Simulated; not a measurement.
Computed with DFT PBE, scalar-relativistic, plane waves, PAW. Cutoff 420 eV, Γ-centred meshes of about 0.25 Å⁻¹ or finer for metals and 0.3 Å⁻¹ for insulators (2π included), Gaussian smearing. No spin polarisation.

Structures of Ta5Br3, relaxed with PBE:

A.

```cif
data_structure
_symmetry_space_group_name_H-M 'P-3m1'
_symmetry_Int_Tables_number 164
_cell_length_a 3.3089
_cell_length_b 3.3089
_cell_length_c 39.2058
_cell_angle_alpha 90.000
_cell_angle_beta 90.000
_cell_angle_gamma 120.000
_cell_volume 371.75
loop_
_atom_site_label
_atom_site_type_symbol
_atom_site_symmetry_multiplicity
_atom_site_Wyckoff_symbol
_atom_site_fract_x
_atom_site_fract_y
_atom_site_fract_z
_atom_site_occupancy
Ta1 Ta 2 c 0.00000 0.00000 0.39482 1
Ta2 Ta 2 d 0.33333 0.66667 0.28941 1
Ta3 Ta 2 d 0.66667 0.33333 0.34212 1
Ta4 Ta 2 c 0.00000 0.00000 0.92021 1
Ta5 Ta 2 d 0.66667 0.33333 0.97209 1
Br1 Br 2 d 0.33333 0.66667 0.44379 1
Br2 Br 2 c 0.00000 0.00000 0.24044 1
Br3 Br 2 d 0.33333 0.66667 0.87093 1
```

B.

```cif
data_structure
_symmetry_space_group_name_H-M 'P4/mmm'
_symmetry_Int_Tables_number 123
_cell_length_a 7.4925
_cell_length_b 7.4925
_cell_length_c 3.3860
_cell_angle_alpha 90.000
_cell_angle_beta 90.000
_cell_angle_gamma 90.000
_cell_volume 190.08
loop_
_atom_site_label
_atom_site_type_symbol
_atom_site_symmetry_multiplicity
_atom_site_Wyckoff_symbol
_atom_site_fract_x
_atom_site_fract_y
_atom_site_fract_z
_atom_site_occupancy
Ta1 Ta 4 j 0.69690 0.30310 0.00000 1
Ta2 Ta 1 d 0.50000 0.50000 0.50000 1
Br1 Br 1 b 0.00000 0.00000 0.50000 1
Br2 Br 2 f 0.50000 0.00000 0.00000 1
```

C.

```cif
data_structure
_symmetry_space_group_name_H-M 'Pmmm'
_symmetry_Int_Tables_number 47
_cell_length_a 3.1402
_cell_length_b 4.9757
_cell_length_c 9.9430
_cell_angle_alpha 90.000
_cell_angle_beta 90.000
_cell_angle_gamma 90.000
_cell_volume 155.36
loop_
_atom_site_label
_atom_site_type_symbol
_atom_site_symmetry_multiplicity
_atom_site_Wyckoff_symbol
_atom_site_fract_x
_atom_site_fract_y
_atom_site_fract_z
_atom_site_occupancy
Ta1 Ta 1 c 0.00000 0.00000 0.50000 1
Ta2 Ta 1 a 0.00000 0.00000 0.00000 1
Ta3 Ta 1 f 0.50000 0.50000 0.00000 1
Ta4 Ta 2 s 0.50000 0.00000 0.76319 1
Br1 Br 2 r 0.00000 0.50000 0.78442 1
Br2 Br 1 h 0.50000 0.50000 0.50000 1
```

With PBE the energies per atom relative to A are: B +655 meV, C +742 meV.

Question: What do the differences become with r2SCAN (500 eV) at these PBE geometries?

Answer: The order stays A < B < C.

| cell | group | coarse PBE screen (meV/atom, to 10) | PBE, fine mesh (meV/atom) | r2SCAN at the PBE cell (meV/atom) | r2SCAN pressure (GPa) | gap PBE (eV) | gap r2SCAN (eV) |
| --- | --- | --- | --- | --- | --- | --- | --- |
| A | P-3m1 | 0 | 0 | 0 | -1.5 | 0.00 | 0.00 |
| B | P4/mmm | 650 | 655 | 670 | -1.7 | 0.00 | 0.00 |
| C | Pmmm | 740 | 742 | 809 | -1.7 | 0.00 | 0.00 |

Energies count from A, gaps are read on the mesh, and pressure is positive in compression.

Spin–orbit coupling, which can matter for Ta, is left out. Trial moments fell under 0.15 μB along the way in P-3m1, P4/mmm and Pmmm; another start might hold them. Cells relaxed within their symmetry can be saddle points.

Wall-clock times with 8 to 16 atoms in the input, where recorded: PBE single point (6 runs), 59 s to 2.6 min each; r2SCAN single point (3 runs), 1.7 to 3.3 min each; PBE cell relaxation (3 runs), 4.5 to 14 min each. They ran on one thread of AMD EPYC (Zen 3). Launch command: `dft run input.yaml --threads 1 --pin off --max-ram 2560MiB --backend cpu --events-out ev --progress --plain --runs-dir out`. The times give a sense of scale, and aren't a controlled comparison. The hosts were shared, and the program was a development build.
